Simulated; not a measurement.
Computed with DFT PBE, scalar-relativistic, plane waves, PAW. Settings: cutoff 420 eV, Γ-centred meshes spaced at most about 0.3 Å⁻¹, and about 0.25 Å⁻¹ or finer for metals (2π included), Gaussian smearing. No spin polarisation.

Each guess is relaxed in cell and atoms at zero pressure, on a coarse mesh first where it starts far from rest and then on a converged one. The steps can't lower the symmetry of the start, but it can rise. Energies are static (0 K, no zero-point motion).

Two unrelaxed guesses for TiAl₄Ni₃:

A. (collinear spin from parallel moments)

```
Ti Al Ni
1.0
     4.22807    0.00000    0.00000
     0.00000    4.22807    0.00000
     0.00000    0.00000    5.97939
Ti Al Ni
1 4 3
Cartesian
  2.1140 2.1140 0.0000
  2.1140 0.0000 4.4845
  0.0000 2.1140 4.4845
  2.1140 0.0000 1.4948
  0.0000 2.1140 1.4948
  0.0000 0.0000 0.0000
  0.0000 0.0000 2.9897
  2.1140 2.1140 2.9897
```

B. (collinear spin from parallel moments)

```
Ti Al Ni
1.0
     2.64340    0.00000    0.00000
     0.00000    2.64340    0.00000
     0.00000    0.00000   15.29725
Ti Al Ni
1 4 3
Direct
  0.50000 0.50000 0.00000
  0.00000 0.00000 0.87500
  0.00000 0.00000 0.12500
  0.00000 0.00000 0.37500
  0.00000 0.00000 0.62500
  0.50000 0.50000 0.25000
  0.50000 0.50000 0.50000
  0.50000 0.50000 0.75000
```

Question: Which guess leads to the lower structure, and by how much?

Answer: B ends lower, by 70 meV/atom. A: P4/mmm at 13.4 Å³/atom → P4/mmm at 13.2 Å³/atom; B: P4/mmm at 13.4 Å³/atom → P4/mmm at 13.1 Å³/atom. Counting all near atoms (those within 1.25 times the shortest distance at each site; a plus sign parts nearer from farther groups; a slash parts the counts of unlike sites), the end of A has Ti 12+2, Al 13, Ni 8+4/12+2 and the end of B has Ti 12+2, Al 4+9/8+6, Ni 8+5/8+6. End of A. Conventional cell: a = 4.029 Å, c = 6.505 Å. Ti is surrounded by 8 Al at 2.68 Å, 4 Ni at 2.85 Å and 2 Ni at 3.25 Å; Al has 4 Ni at 2.50 Å, 2 Ni at 2.68 Å, 2 Ti at 2.68 Å and 5 Al at 2.85–2.97 Å; around Ni on its first site lie 8 Al at 2.50 Å, 4 Ni at 2.85 Å and 2 Ni at 3.25 Å; 2 more sites not described. End of B. Conventional cell: a = 2.880 Å, c = 12.668 Å. Ti has 8 Al at 2.83 Å and 4 Ti at 2.88 Å; Al on its first site has 4 Ni at 2.51 Å, 4 Ti at 2.83 Å and 5 Al at 2.88–2.91 Å; around Ni on a site of symmetry 4mm lie 8 Al at 2.50–2.51 Å and 5 Ni at 2.88–2.90 Å; 2 more sites not described.

Cells without such a test can be saddle points. Shaken at random and relaxed again, the end of B came back.
